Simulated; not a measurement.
CdO built on the CsCl prototype, relaxed with r2SCAN: 3 runs in a PAW code, each a construction of maximally localised Wannier functions. Space group Pm-3m (No. 221), cubic; a = 2.889 Å in the conventional setting, 12.05 Å³ an atom. Cd is surrounded by 8 O at 2.50 Å; O is surrounded by 8 Cd at 2.50 Å. Spin-unpolarised throughout. Whether this structure exists isn't addressed.

```
CELL_PARAMETERS angstrom
2.88857 0.00000 0.00000
0.00000 2.88857 0.00000
0.00000 0.00000 2.88857
ATOMIC_POSITIONS crystal
Cd 0.00000 0.00000 0.00000
O 0.50000 0.50000 0.50000
```

Windows count from the Fermi level (the cell has no gap); a dash means that no such window was set (without an outer window there is no disentanglement).

```csv
functional,SCF mesh,trial orbitals,functions,mesh,window (eV),frozen (eV),Ω total (Å²),Ω invariant (Å²),largest spread (Å²),least projectability,"interpolation miss of the model's filled bands (eV, to the nearest computed level)"
PBE,8×8×8,Cd d,5,6×6×6,–,–,4.77,4.67,0.96,0.76,0.009
r2SCAN,8×8×8,"O s, O p",4,6×6×6,–,–,5.95,5.46,1.50,0.67,0.434
r2SCAN,8×8×8,"Cd d, O p",8,6×6×6,–,–,6.62,6.36,1.24,0.68,0.420
```

The runs are scalar-relativistic, without spin-orbit coupling.

Cost: 3 timed runs behind this (inputs of 2 atoms) took 0.42 to 0.79 s of wall time each, on 4 threads of AMD EPYC 9R45 (Zen 5). Launch command: `dft run input.yaml --threads 4 --pin off --max-ram 3686MiB --backend cpu --events-out ev --progress --plain --runs-dir out`. The hosts were shared, and the program was a development build.
